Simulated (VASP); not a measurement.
## A VASP 6.6.1 single-point calculation on CsI

INCAR

```
EDIFF = 1E-7
LASPH = .TRUE.
SIGMA = 0.02
ENCUT = 520
LWAVE = .FALSE.
ISMEAR = -1
ISIF = 2
NELM = 78
NELECT = 15.5
IBRION = -1
LCHARG = .FALSE.
GGA = PE
NBANDS = 15
PREC = Accurate
NSW = 0
LREAL = .FALSE.
```

KPOINTS

```
KPOINTS created by Atomic Simulation Environment
0
Monkhorst-Pack
6 6 6
0 0 0
```

POSCAR

```
Cs I
 1.0000000000000000
     0.0000000000000000    3.9126768555000000    3.9126768555000000
     3.9126768555000000    0.0000000000000000    3.9126768555000000
     3.9126768555000000    3.9126768555000000    0.0000000000000000
 Cs  I
   1   1
Cartesian
  0.0000000000000000  0.0000000000000000  0.0000000000000000
  3.9126768555000000  3.9126768555000000  3.9126768555000000
```

The recommended PBE PAW datasets give the neutral cell 16 valence electrons.

Command

```
mpirun -np 1 vasp_std
```

OSZICAR

```
N       E                     dE             d eps       ncg     rms          rms(c)
DAV:   1     0.875128427399E+02    0.87513E+02   -0.53137E+03   840   0.776E+02
DAV:   2     0.365740980101E+01   -0.83855E+02   -0.76481E+02  1224   0.132E+02
DAV:   3    -0.470129696233E+01   -0.83587E+01   -0.82813E+01  1127   0.465E+01
DAV:   4    -0.484056772676E+01   -0.13927E+00   -0.13913E+00  1072   0.728E+00
DAV:   5    -0.484206620744E+01   -0.14985E-02   -0.14984E-02  1149   0.739E-01    0.972E-01
DAV:   6    -0.498144193330E+01   -0.13938E+00   -0.39051E-02  1001   0.103E+00    0.602E-01
DAV:   7    -0.498884758858E+01   -0.74057E-02   -0.48582E-02  1120   0.927E-01    0.189E-01
DAV:   8    -0.499001669381E+01   -0.11691E-02   -0.23792E-03   966   0.244E-01    0.151E-01
DAV:   9    -0.499062494538E+01   -0.60825E-03   -0.16265E-03   903   0.222E-01    0.982E-02
DAV:  10    -0.499063032724E+01   -0.53819E-05   -0.15089E-04  1183   0.545E-02    0.806E-02
DAV:  11    -0.499066687990E+01   -0.36553E-04   -0.98858E-05   903   0.552E-02    0.385E-02
DAV:  12    -0.499066843679E+01   -0.15569E-05   -0.34499E-06  1134   0.887E-03    0.175E-02
DAV:  13    -0.499066989137E+01   -0.14546E-05   -0.76239E-07   896   0.540E-03    0.351E-04
DAV:  14    -0.499066996778E+01   -0.76416E-07   -0.97121E-08  1005   0.182E-03
   1 F= -.49906700E+01 E0= -.49834625E+01  d E =-.144150E-01
```

From OUTCAR

```
k-points           NKPTS =     28   k-points in BZ     NKDIM =     28   number of bands    NBANDS=     15

   NELECT =      15.5000    total number of electrons

   dimension x,y,z NGX =    42 NGY =   42 NGZ =   42
   dimension x,y,z NGXF=    84 NGYF=   84 NGZF=   84

  energy-cutoff  :      520.00
  volume of cell :      119.80
      direct lattice vectors                 reciprocal lattice vectors
     0.000000000  3.912676855  3.912676855    -0.127789751  0.127789751  0.127789751
     3.912676855  0.000000000  3.912676855     0.127789751 -0.127789751  0.127789751
     3.912676855  3.912676855  0.000000000     0.127789751  0.127789751 -0.127789751

 k-points in reciprocal lattice and weights: KPOINTS created by Atomic Simulation Env
   0.08333333  0.08333333  0.08333333       0.009
   0.25000000  0.08333333  0.08333333       0.028
   0.41666667  0.08333333  0.08333333       0.028
  -0.41666667  0.08333333  0.08333333       0.028
  -0.25000000  0.08333333  0.08333333       0.028
  -0.08333333  0.08333333  0.08333333       0.028
   0.25000000  0.25000000  0.08333333       0.028
   0.41666667  0.25000000  0.08333333       0.056
   ...

 E-fermi :  -1.2698

 k-point     1 :       0.0833    0.0833    0.0833
  band No.  band energies     occupation
      1     -20.4448      2.00000
      2     -11.5388      2.00000
      3      -7.2593      2.00000
      4      -7.2593      2.00000
      5      -7.2579      2.00000
      6      -1.2487      0.51795
      7      -1.2164      0.12972
      8      -1.2164      0.12972
      9       3.4637      0.00000
     10       5.0933      0.00000
     11       5.1715      0.00000
     12       5.1715      0.00000
     13       5.6683      0.00000
     14       5.6683      0.00000
     15       8.5825      0.00000

 k-point     2 :       0.2500    0.0833    0.0833
  band No.  band energies     occupation
      1     -20.4425      2.00000
      2     -11.5455      2.00000
      3      -7.2755      2.00000
      4      -7.2536      2.00000
      5      -7.2464      2.00000
      6      -1.4810      1.99995
      7      -1.3327      1.91771
      8      -1.2510      0.56316
      9       4.0454      0.00000
     10       5.0189      0.00000
     11       5.4034      0.00000
     12       5.6881      0.00000
     13       5.9871      0.00000
     14       6.2688      0.00000
     15       9.4022      0.00000

 k-point     3 :       0.4167    0.0833    0.0833
  band No.  band energies     occupation
      1     -20.4389      2.00000
      2     -11.5555      2.00000
      3      -7.2794      2.00000
      4      -7.2559      2.00000
      5      -7.2417      2.00000
      6      -1.7374      2.00000
      7      -1.4544      1.99980
      8      -1.3928      1.99575
      9       4.9813      0.00000
     10       5.3520      0.00000
     11       6.0965      0.00000
     12       6.4979      0.00000
     13       6.7444      0.00000
     14       7.3084      0.00000
     15       8.2708      0.00000

 ...

  Total       -2.0945347     -2.0945347     -2.0945347      0.0000000      0.0000000     -0.0000000
  in kB      -28.0121345    -28.0121345    -28.0121345      0.0000000      0.0000000     -0.0000000
  external PRESSURE =     -28.0121345 kB  Pullay stress =       0.0000000 kB

 POSITION                                       TOTAL-FORCE (eV/Angst)
 -----------------------------------------------------------------------------------
      0.00000      0.00000      0.00000         0.000000      0.000000      0.000000
      3.91268      3.91268      3.91268        -0.000000     -0.000000      0.000000
 -----------------------------------------------------------------------------------
    total drift:                               -0.000000     -0.000000     -0.000000

  FREE ENERGIE OF THE ION-ELECTRON SYSTEM (eV)
  ---------------------------------------------------
  free  energy   TOTEN  =        -4.9906699678 eV

  energy  without entropy=       -4.9762549682  energy(sigma->0) =       -4.98346247
```

It converged. Results: pressure -2.8 GPa.

The cell is charged and sits in a uniform background. The shifted mesh misses Γ, so a band edge there is missed.

On sound settings PBE gives a gap of 3.88 eV on its mesh and a pressure of 0.1 GPa for the intended cell.

The run took about 49 s on one core of a shared host (Intel Xeon Platinum 8488C) and held 0.27 GiB at most.
